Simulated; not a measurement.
The calculation used DFT PBE, scalar-relativistic, plane waves, PAW. Cutoff 420 eV, Γ-centred meshes of about 0.25 Å⁻¹ or finer for metals and 0.3 Å⁻¹ for insulators (2π included), Gaussian smearing. No spin polarisation.

Relaxed structures of Sn4F3, with energies over the first row. Coordination counts F atoms around Sn (those within 1.25 times the shortest such distance or 1.15 times the sum of covalent radii; the shortest distance is added where it is long for a bond; a slash parts the counts of unlike sites).

| # | form | sites | V (Å³/atom) | coordination | ΔE (meV/atom) |
| --- | --- | --- | --- | --- | --- |
| 1 | P4/nmm | Sn 2c, 2c, 2c, 2c; F 2a, 4f | 20.9 | Sn 4 from 2.6 Å/4 from 3.9 Å/4 from 5.3 Å/8 from 2.5 Å | 0 |
| 2 | R-3m | Sn 6c, 6c; F 3a, 6c | 21.3 | Sn 4 from 3.9 Å/4+3 from 2.3 Å | 105 |

A further structure, relaxed alike:

```
Sn F
1.0
    -1.53186    4.50390    6.11883
     1.53186   -4.50390    6.11883
     1.53186    4.50390   -6.11883
Sn F
4 3
Direct
  0.71190 0.00000 0.71190
  0.28810 0.00000 0.28810
  0.81006 0.31006 0.50000
  0.18994 0.68994 0.50000
  0.00000 0.50000 0.50000
  0.39188 0.89188 0.50000
  0.60812 0.10812 0.50000
```

Task: Where does it fall in the ranking, and at what energy?

Result: It is the highest, 196 meV/atom above row 1, with space group Immm (No. 71) and 24.1 Å³/atom. Counting F atoms around Sn, this cell has Sn 2 from 2.3 Å and row 1 has Sn 4 from 2.6 Å/4 from 3.9 Å/4 from 5.3 Å/8 from 2.5 Å. Around Sn on a site of symmetry m2m lie 2 F at 2.32 Å; around Sn on a site of symmetry mm2 lie 1 F at 2.32 Å, 1 F at 2.47 Å and 2 Sn at 3.06 Å; F on a site of symmetry mmm is surrounded by 2 Sn at 2.32 Å; F on a site of symmetry mm2 has 2 Sn at 2.32 Å, 1 Sn at 2.47 Å, 1 F at 2.65 Å and 2 F at 3.06 Å.

Weakly bound directions are ill-defined at this level, which has no dispersion term (R-3m, Immm), and this can change margins and order among such cells. In R-3m, Immm an odd number of electrons in the primitive cell allows no gap without spin; a larger cell or a magnetic state could open one. Row 1 has imaginary phonons (to 71i cm⁻¹ on its k mesh, which matters in a metal), so it may be a saddle point. Other cells relaxed within their symmetry can be saddle points.

Wall time of the runs, where recorded: PBE cell relaxation (3 runs, 7 to 14 atoms), 3.5 to 7.3 min each on one thread; PBE phonon run, 8.2 min on 3 threads. They ran on Intel Xeon 6975P-C (Granite Rapids). Launch command of the longest: `dft run input.yaml --threads 3 --pin off --max-ram 7680MiB --backend cpu --events-out ev --progress --plain --runs-dir out`. The times give a sense of scale, and aren't a controlled comparison. The hosts were shared with other jobs. The program was a development build.
